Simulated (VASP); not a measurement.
# GePt (P4/mmm) in VASP: relaxation of cell and atoms with PBE

Aim: the relaxation of cell and atoms of GePt with PBE.

Everything below comes from runs of VASP 6.6.1. Logs are shortened: lines on timing, memory, paths and dates and some standing lists are left out, and cuts for length are marked.

## Step 1: The crystal as given

The structure is tetragonal, space group P4/mmm (No. 123). The conventional cell has a = 3.434 Å, b = 3.434 Å, c = 3.124 Å, α = 90.00°, β = 90.00°, γ = 90.00°. Around Ge (site symmetry 4/mmm) lie 8 Pt at 2.89 Å and 2 Ge at 3.12 Å. Around Pt (site symmetry 4/mmm) lie 8 Ge at 2.89 Å and 2 Pt at 3.12 Å.

The cell was built by a generator and needn't be a form met in nature.

## Step 2: Relaxation of cell and atoms, PBE

Contents of INCAR:

```
PREC     = Normal         # precision mode
ENCUT    = 520            # plane-wave cutoff, eV
EDIFF    = 1E-4           # SCF threshold, eV
ISMEAR   = 0              # smearing method
SIGMA    = 0.15           # smearing width, eV
LREAL    = F              # projectors in reciprocal space
LASPH    = T              # aspherical terms in the spheres
NELM     = 60             # most SCF steps
ALGO     = Fast           # electronic algorithm
ISIF     = 3              # what is computed and relaxed
LWAVE    = F              # write WAVECAR
LCHARG   = F              # write CHGCAR
GGA      = PE             # functional
IBRION   = 2              # ionic algorithm
NSW      = 24             # ionic steps
EDIFFG   = -0.08          # ionic threshold
```

Contents of KPOINTS:

```
Automatic mesh
0
Gamma
  6 6 7
```

Contents of POSCAR:

```
GePt
1.0
    3.4344956000      0.0000000000      0.0000000000
    0.0000000000      3.4344956000      0.0000000000
    0.0000000000      0.0000000000      3.1238595300
Ge Pt
1 1
Direct
    0.5000000000      0.5000000000      0.5000000000
    0.0000000000      0.0000000000      0.0000000000
```

Potentials or basis: VASP PAW PBE potentials, release 64 (Ge_d, Pt).

On the command line:

```bash
cat potpaw_PBE.64/Ge_d/POTCAR potpaw_PBE.64/Pt/POTCAR > POTCAR
mpirun -np 1 vasp_std > vasp.out
```

OUTCAR:

```text
PREC = Normal
   ENCUT = 520
   EDIFF = 1E-4
   ISMEAR = 0
   LREAL = F
   LASPH = T
   NELM = 60
   ISIF = 3
   GGA = PE
   IBRION = 2
   NSW = 24
   EDIFFG = -0.08

 ion  position               nearest neighbor table
   1  0.500  0.500  0.500-   2 2.89   2 2.89   2 2.89   2 2.89   2 2.89   2 2.89   2 2.89   2 2.89

   2  0.000  0.000  0.000-   1 2.89   1 2.89   1 2.89   1 2.89   1 2.89   1 2.89   1 2.89   1 2.89

  LATTYP: Found a simple tetragonal cell.
 ALAT       =     3.4344956000
 C/A-ratio  =     0.9095540929

  Lattice vectors:

 A1 = (   3.4344956000,   0.0000000000,   0.0000000000)
 A2 = (   0.0000000000,   3.4344956000,   0.0000000000)
 A3 = (   0.0000000000,   0.0000000000,   3.1238595300)

Analysis of symmetry for initial positions (statically):
=====================================================================
 Subroutine PRICEL returns:
 Original cell was already a primitive cell.

 Routine SETGRP: Setting up the symmetry group for a
 simple tetragonal supercell.

 Subroutine GETGRP returns: Found 16 space group operations
 (whereof 16 operations were pure point group operations)
 out of a pool of 16 trial point group operations.

The static configuration has the point symmetry D_4h.

Analysis of symmetry for dynamics (positions and initial velocities):
=====================================================================
 Subroutine PRICEL returns:
 Original cell was already a primitive cell.

 Routine SETGRP: Setting up the symmetry group for a
 simple tetragonal supercell.

 Subroutine GETGRP returns: Found 16 space group operations
 (whereof 16 operations were pure point group operations)
 out of a pool of 16 trial point group operations.

The dynamic configuration has the point symmetry D_4h.

 Subroutine INISYM returns: Found 16 space group operations
 (whereof 16 operations are pure point group operations),
 and found     1 'primitive' translations

----------------------------------------------------------------------------------------

                                     Primitive cell

  volume of cell :      36.8483

  direct lattice vectors                    reciprocal lattice vectors
     3.434495600  0.000000000  0.000000000     0.291163570  0.000000000  0.000000000
     0.000000000  3.434495600  0.000000000     0.000000000  0.291163570  0.000000000
     0.000000000  0.000000000  3.123859530     0.000000000  0.000000000  0.320116827

  length of vectors
     3.434495600  3.434495600  3.123859530     0.291163570  0.291163570  0.320116827

  position of ions in fractional coordinates (direct lattice)
     0.500000000  0.500000000  0.500000000
     0.000000000  0.000000000  0.000000000

  ion indices of the primitive-cell ions
   primitive index   ion index
                 1           1
                 2           2

----------------------------------------------------------------------------------------

 KPOINTS: Automatic mesh

Automatic generation of k-mesh.
 Grid dimensions read from file:
 generate k-points for:    6    6    7

 Generating k-lattice:

  Cartesian coordinates                     Fractional coordinates (reciprocal lattice)
     0.048527262  0.000000000  0.000000000     0.166666667  0.000000000  0.000000000
     0.000000000  0.048527262  0.000000000     0.000000000  0.166666667  0.000000000
     0.000000000  0.000000000  0.045730975     0.000000000  0.000000000  0.142857143

  Length of vectors
     0.048527262  0.048527262  0.045730975

  Shift w.r.t. Gamma in fractional coordinates (k-lattice)
     0.000000000  0.000000000  0.000000000

 Subroutine IBZKPT returns following result:
 ===========================================

 Found     40 irreducible k-points:

 Following reciprocal coordinates:
            Coordinates               Weight
  0.000000  0.000000  0.000000      1.000000
  0.166667  0.000000  0.000000      4.000000
  0.333333  0.000000  0.000000      4.000000
  0.500000  0.000000  0.000000      2.000000
  0.166667  0.166667  0.000000      4.000000
  0.333333  0.166667  0.000000      8.000000
[... 16 lines left out ...]
  0.333333  0.000000  0.285714      8.000000
  0.500000  0.000000  0.285714      4.000000
 [... further k-points ...]
   k-points           NKPTS =     40   k-points in BZ     NKDIM =     40   number of bands    NBANDS=     16
   number of dos      NEDOS =    301   number of ions     NIONS =      2
   total plane-waves  NPLWV =   7200
   dimension x,y,z NGX =    20 NGY =   20 NGZ =   18
   dimension x,y,z NGXF=    40 NGYF=   40 NGZF=   36
   ions per type =               1   1
   NGX,Y,Z   is equivalent  to a cutoff of   9.68,  9.68,  9.58 a.u.
   NGXF,Y,Z  is equivalent  to a cutoff of  19.36, 19.36, 19.16 a.u.
 SYSTEM =  unknown system
   PREC   = normal    normal or accurate (medium, high low for compatibility)
   ISTART =      0    job   : 0-new  1-cont  2-samecut
   ICHARG =      2    charge: 1-file 2-atom 10-const
   ISPIN  =      1    spin polarized calculation?
   LNONCOLLINEAR =      F non collinear calculations
   LSORBIT =      F    spin-orbit coupling
   LASPH  =      T    aspherical Exc in radial PAW
   ENCUT  =  520.0 eV  38.22 Ry    6.18 a.u.   6.39  6.39  5.81*2*pi/ulx,y,z
   NELM   =     60;   NELMIN=  2; NELMDL= -5     # of ELM steps
   EDIFF  = 0.1E-03   stopping-criterion for ELM
   LREAL  =      F    real-space projection
   EDIFFG = -.8E-01   stopping-criterion for IOM
   NSW    =     24    number of steps for IOM
   IBRION =      2    ionic relax: 0-MD 1-quasi-New 2-CG
   NFREE  =      1    steps in history (QN), initial steepest desc. (CG)
   ISIF   =      3    stress and relaxation
   ISYM   =      2    0-nonsym 1-usesym 2-fastsym
   POTIM  = 0.5000    time-step for ionic-motion
   TEBEG  =    0.0;   TEEND  =   0.0 temperature during run
   PSTRESS=    0.0 pullay stress
   NELECT =      24.0000    total number of electrons
   NUPDOWN=      -1.0000    fix difference up-down
   EMIN   =  10.00;   EMAX   =-10.00  energy-range for DOS
   EFERMI =   0.00;   METHOD = LEGACY
   ISMEAR =     0;   SIGMA  =   0.15  broadening in eV -4-tet -1-fermi 0-gaus
   EFERMI_NEDOS =   21; number of points for ismear=-14 and -15
   IALGO  =     68    algorithm
   IMIX   =      4    mixing-type and parameters
     AMIX     =   0.40;   BMIX     =  1.00
     AMIX_MAG =   1.60;   BMIX_MAG =  1.00
  volume/ion in A,a.u.               =      18.42       124.33
  Fermi-wavevector in a.u.,A,eV,Ry     =   1.419077  2.681668 27.399152  2.013781
  Thomas-Fermi vector in A             =   2.540136
   LORBIT       =      0    0 simple, 1 ext, 2 COOP (PROOUT), +10 PAW based schemes
   GGA     = PE    functional components
   LHFCALC =     F    Hartree Fock is set to
   AEXX    =    0.0000 exact exchange contribution
   IVDW    =     0    specifies the selected vdW correction
   LEPSILON=     F    determine dielectric tensor
   LRPA    =     F    only Hartree local field effects (RPA)
 conjugate gradient relaxation of ions
 non-spin polarized calculation
 RMM-DIIS sequential band-by-band and
 Gauss-broadening in eV      SIGMA  =   0.15
  energy-cutoff  :      520.00
  volume of cell :       36.85
 maximum number of plane-waves:      1008
   NGX = 13   NGY = 13   NGZ = 11

--------------------------------------- Ionic step        1  -------------------------------------------

 number of electron      24.0000026 magnetization

 Free energy of the ion-electron system (eV)
  ---------------------------------------------------
  ext. energy  EPLUGINS =         0.00000000
  ---------------------------------------------------
  free energy    TOTEN  =       -10.63652087 eV

  energy without entropy =      -10.61833457  energy(sigma->0) =      -10.62742772

------------------------ aborting loop because EDIFF is reached ----------------------------------------

  FORCE on cell =-STRESS in cart. coord.  units (eV):
  Direction    XX          YY          ZZ          XY          YZ          ZX
  --------------------------------------------------------------------------------------
  -------------------------------------------------------------------------------------
  Total       -3.1494613     -3.1494613     -2.7900634      0.0000000      0.0000000      0.0000000
  in kB     -136.9397204   -136.9397204   -121.3129671      0.0000000      0.0000000      0.0000000
  external PRESSURE =    -131.7308026 kB  Pullay stress =       0.0000000 kB
[... 89 lines left out ...]
  FREE ENERGIE OF THE ION-ELECTRON SYSTEM (eV)
  ---------------------------------------------------
  free  energy   TOTEN  =       -10.8172092473 eV

  energy  without entropy=      -10.7957487120  energy(sigma->0) =      -10.80647898

 E-fermi :  10.1879     XC(G=0): -12.8268

 val. band max:       10.1344158253   @ k =   0.3333   0.3333   0.1429
 cond. band min:      10.1960729455   @ k =   0.1667   0.0000   0.1429
 fundamental gap:      0.0616571202
 Fermi energy:        10.1878974558

 k-point     1 :       0.0000    0.0000    0.0000
  band No.  band energies     occupation
      1     -14.8517      2.00000
      2     -14.8069      2.00000
      3     -14.7677      2.00000
      4     -14.7648      2.00000
      5     -14.7648      2.00000
      6      -3.0506      2.00000
[... 8 lines left out ...]
     15      14.8292      0.00000
     16      20.2595      0.00000
[... 420 lines left out ...]
  band No.  band energies     occupation
      1     -14.8053      2.00000
      2     -14.7916      2.00000
      3     -14.7865      2.00000
      4     -14.7797      2.00000
      5     -14.7496      2.00000
      6       0.5168      2.00000
[... 8 lines left out ...]
     15      15.6823      0.00000
     16      18.7994      0.00000

 [... further k-points ...]

[... ionic steps 4 to 17 ...]

--------------------------------------- Ionic step       18  -------------------------------------------

 number of electron      24.0000010 magnetization

------------------------ aborting loop because EDIFF is reached ----------------------------------------

  FORCE on cell =-STRESS in cart. coord.  units (eV):
  Direction    XX          YY          ZZ          XY          YZ          ZX
  --------------------------------------------------------------------------------------
  -------------------------------------------------------------------------------------
  Total       -0.0572672     -0.0572672      0.4120196      0.0000000     -0.0000000      0.0000000
  in kB       -2.8242598     -2.8242598     20.3196612      0.0000000     -0.0000000      0.0000000
  external PRESSURE =       4.8903805 kB  Pullay stress =       0.0000000 kB
[... 57 lines left out ...]
  energy  without entropy=      -10.8211014285  energy(sigma->0) =      -10.82822867

--------------------------------------- Ionic step       20  -------------------------------------------

 number of electron      24.0000032 magnetization

 Free energy of the ion-electron system (eV)
  ---------------------------------------------------
  ext. energy  EPLUGINS =         0.00000000
  ---------------------------------------------------
  free energy    TOTEN  =       -10.83603506 eV

  energy without entropy =      -10.82132463  energy(sigma->0) =      -10.82867985

 E-fermi :   9.5282     XC(G=0): -12.5757

 val. band max:        9.5196020534   @ k =   0.5000   0.5000   0.0000
 cond. band min:       9.5940244117   @ k =   0.3333   0.1667   0.4286
 fundamental gap:      0.0744223582
 Fermi energy:         9.5281770800

 k-point     1 :       0.0000    0.0000    0.0000
  band No.  band energies     occupation
      1     -15.4536      2.00000
      2     -15.4413      2.00000
      3     -15.3983      2.00000
      4     -15.3983      2.00000
      5     -15.3959      2.00000
      6      -3.2773      2.00000
[... 8 lines left out ...]
     15      13.9459      0.00000
     16      19.4712      0.00000
[... 420 lines left out ...]
  band No.  band energies     occupation
      1     -15.4291      2.00000
      2     -15.4226      2.00000
      3     -15.4102      2.00000
      4     -15.4093      2.00000
      5     -15.3801      2.00000
      6       0.1244      2.00000
[... 8 lines left out ...]
     15      15.0835      0.00000
     16      18.5367      0.00000

 [... further k-points ...]
[... 5 lines left out ...]
  --------------------------------------------------------------------------------------
  -------------------------------------------------------------------------------------
  Total        0.1044460      0.1044460      0.1237701      0.0000000      0.0000000      0.0000000
  in kB        5.1782297      5.1782297      6.1362843      0.0000000      0.0000000      0.0000000
  external PRESSURE =       5.4975812 kB  Pullay stress =       0.0000000 kB
[... 17 lines left out ...]
  FREE ENERGIE OF THE ION-ELECTRON SYSTEM (eV)
  ---------------------------------------------------
  free  energy   TOTEN  =       -10.8360350599 eV

  energy  without entropy=      -10.8213246330  energy(sigma->0) =      -10.82867985

 reached required accuracy - stopping structural energy minimisation
```

Wall time 86 s (1 thread of Intel Xeon Platinum 8559C (Emerald Rapids), shared host); peak memory 0.14 GiB.

What came out:

```yaml
Free_energy: -10.8360 eV
Relaxed_volume: 16.16 Å³/atom
Relaxed_cell: a = 3.207 Å, b = 3.207 Å, c = 3.142 Å, α = 90.00°, β = 90.00°, γ = 90.00°
Space_group_after_relaxing_to_0.05_Å: P4/mmm (No. 123)
Energy_gained_by_relaxing: 99.8 meV/atom
Ionic_steps: 20
Pressure_after_relaxing: 0.5 GPa
Band_gap_on_the_k_mesh: none (metal or under the smearing width)
```

The path:
```csv
step,energy change (eV),largest force (eV/Å),pressure (GPa),volume (Å³)
1,0.0000,0.0000,-13.17,36.85
2,-0.0143,0.0000,15.97,29.34
3,-0.1807,0.0000,-1.26,32.87
4,-0.1818,0.0000,-1.90,32.55
5,-0.1426,0.0000,7.42,30.92
6,-0.1798,0.0000,2.89,32.18
7,-0.1814,0.0000,2.24,32.40
8,-0.1800,0.0000,-2.46,33.37
9,-0.1838,0.0000,-0.35,32.76
10,-0.1837,0.0000,-0.47,32.94
11,-0.1819,0.0000,-1.17,33.21
12,-0.1829,0.0000,-2.78,33.10
13,-0.1836,0.0000,-2.44,32.97
14,-0.1837,0.0000,-1.94,32.95
15,-0.1874,0.0000,1.71,32.16
16,-0.1880,0.0000,1.92,32.40
17,-0.1875,0.0000,1.08,32.55
18,-0.1932,0.0000,0.49,32.49
19,-0.1988,0.0000,1.02,32.26
20,-0.1995,0.0000,0.55,32.32
```

Final structure:
```
Ge Pt
1.0
     3.20731    0.00000    0.00000
     0.00000    3.20731    0.00000
     0.00000    0.00000    3.14151
Ge Pt
1 1
Direct
  0.50000 0.50000 0.50000
  0.00000 0.00000 0.00000
```

Caveat: the relaxation stopped at a loose force limit of 0.08 eV/Å, so its end isn't a converged minimum. Spin-orbit coupling is left out, which matters for the levels of Pt.
